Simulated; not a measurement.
The elements of this relaxed trial crystal are hidden behind letters.

```
lattice vectors (Å)
   4.1791    0.0000    0.0000
   0.0000    3.9094    0.0000
  -1.6618    0.0000   13.0602
fractional positions
X 0.7714 0.0000 0.3953
Z 0.2506 0.5000 0.3427
Z 0.6627 0.5000 0.8775
Z 0.3340 0.0000 0.5577
Z 0.5473 0.0000 0.1616
Q 0.8596 0.5000 0.0879
Q 0.2853 0.5000 0.6818
Q 0.2890 0.0000 0.8956
```

Level of theory: DFT PBE, scalar-relativistic, plane waves, PAW. Plane waves to 420 eV, an 8×8×4 mesh through Γ for the 8-atom cell and 0.10 eV Gaussian smearing; no spin polarisation.

* Space group: Pm (No. 6)
* Conventional cell: a = 4.179 Å, b = 3.909 Å, c = 13.166 Å, β = 97.3°
* Volume per atom: 26.67 Å³
* Density: 5.25 g/cm³
* Energy over the elements: −0.18 eV/atom
* Gap on the 8×8×4 mesh of the 8-atom cell: 0 eV (the bands overlap slightly)

Energies are uncorrected and count from the elements' standard states at the same level.

Q: X is a d-block element of period 5, Z is a p-block element of period 5 and Q is a p-block element of period 3. Which elements are they?

A: X = Zr, Z = Sb, Q = S, so the formula is ZrSb4S3. Density times volume gives a mean mass of 5.25 × 26.67/1.6605 = 84.3 u per atom, and this set has 84.3 u. Zr is surrounded by 7 Sb at 2.94–3.10 Å; around Sb on its first site lie 4 Zr at 2.94 Å; around S on its first site lie 2 Sb at 2.61 Å and 1 Sb at 2.79 Å; 5 more sites not described. Other sets within the hints have nearly the same mass, so mass alone doesn't settle it; this one was computed.

These runs have no spin–orbit coupling, which can matter for Sb. The zero gap may come from the functional, which often closes small gaps, or the cell may be a true semimetal. A structure relaxed within its symmetry needn't be a true minimum. Another cell of the same search, in R-3m, lies 262 meV/atom lower, so this cell isn't the stable form at this level.

Timing: 5 of the runs behind this (inputs of 8 atoms; 1 unconverged or failed) lasted 63 s to 15 min of wall time each (median 5.3 min), on one thread of Arm Neoverse V1. Among them: PBE single point, 63 s; PBE cell relaxation (3 runs), 2.8 to 15 min each. Launch command: `dft run input.yaml --threads 1 --pin off --max-ram 2560MiB --backend cpu --events-out ev --progress --plain --runs-dir out`. The times give a sense of scale, and aren't a controlled comparison. The hosts were shared, and the program was a development build.
